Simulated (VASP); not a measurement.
Input of a VASP 6.6.1 run:

INCAR

```
ALGO = Fast
DIPOL = 0.5 0.5 0.500
EDIFF = 1E-6
ENCUT = 520
GGA = PE
IDIPOL = 3
ISIF = 2
ISMEAR = 0
IVDW = 12
LASPH = T
LCHARG = F
LDIPOL = T
LREAL = F
LWAVE = F
NBANDS = 11
NELM = 100
PREC = Accurate
SIGMA = 0.02
```

Contents of KPOINTS:

```
k-points
0
Gamma
  9 9 1
```

The input POSCAR:

```
AlP
1.0
    3.9268568308      0.0000000000      0.0000000000
   -1.9634284154      3.4007577725      0.0000000000
    0.0000000000      0.0000000000     28.0000000000
Al P
1 1
Direct
    0.3333333333      0.6666666667      0.4999683113
    0.6666666667      0.3333333333      0.5000316887
```

Potentials or basis: VASP PAW PBE potentials, release 64 (Al, P).

Launch:

```sh
$ cat potpaw_PBE.64/Al/POTCAR potpaw_PBE.64/P/POTCAR > POTCAR
$ mpirun -np 1 vasp_std > vasp.out
```

Question: Estimate the band gap on the k mesh.

Answer: 2.39 eV, indirect (least direct gap 2.67 eV).

Question: Estimate the dispersion energy per atom.

Answer: -0.126 eV.

Expect the measured gap to be larger: semilocal functionals such as PBE lack the derivative discontinuity.

Run time: the PBE+D3(BJ) single point behind this (2 atoms in its input) needed 2 min of wall time on one MPI rank of Intel Xeon Platinum 8259CL (Skylake/Cascade Lake). The host was shared with other jobs, which can slow a run.
